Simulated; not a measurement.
All numbers below come from an electronic-structure code, DFT PBE, scalar-relativistic, plane waves, PAW. Settings: cutoff 420 eV, Γ-centred meshes spaced at most about 0.3 Å⁻¹ (2π included), Gaussian smearing. No spin polarisation in the final relaxations.

These are static total energies at zero pressure. All come from trial cells, and lower structures may exist.

Problem. Order these relaxed structures of Zn2CdO3 by energy, lowest first, with the energy over the lowest of them.
A. Space group P6_3mc (No. 186), hexagonal, a = 3.374 Å, c = 16.706 Å. Zn on its first site has 4 O at 1.97–2.04 Å; Zn on its second site is surrounded by 4 O at 1.99–2.04 Å; around Cd lie 4 O at 2.17–2.23 Å; around O on its first site lie 1 Zn at 1.97 Å and 3 Cd at 2.17 Å; 2 more sites not described.
B. Space group I-4m2 (No. 119), tetragonal, a = 3.363 Å, c = 14.520 Å. Zn is surrounded by 4 O at 2.01 Å; around Cd lie 4 O at 2.21 Å; O on a site of symmetry 2mm is surrounded by 2 Zn at 2.01 Å and 2 Cd at 2.21 Å; O on a site of symmetry -4m2 is surrounded by 4 Zn at 2.01 Å.

Solution. B (0 meV/atom), A (14 meV/atom). Forms: B Zn and Cd ordered on zinc blende sites, I-4m2; A Zn and Cd ordered on wurtzite sites, P6_3mc. Counting O atoms around Cd and Zn (those within 1.25 times the shortest such distance or 1.15 times the sum of covalent radii, 1.27 where that leaves under three): B has Zn 4, Cd 4; A has Zn 4, Cd 4.

Cells relaxed within their symmetry can be saddle points. Some structure types and database cells were kept out of the candidates from the start, so a known form may be missing.

Timing: of two of the runs behind this (PBE cell relaxation; inputs of 6 to 12 atoms), the shorter needed 3 min of wall time and the longer 5.5 min, on one thread of Arm Neoverse V2. Launch command: `dft run input.yaml --threads 1 --pin off --max-ram 2560MiB --backend cpu --events-out ev --progress --plain --runs-dir out`. The hosts were shared, so the times are rough. The program was a development build.
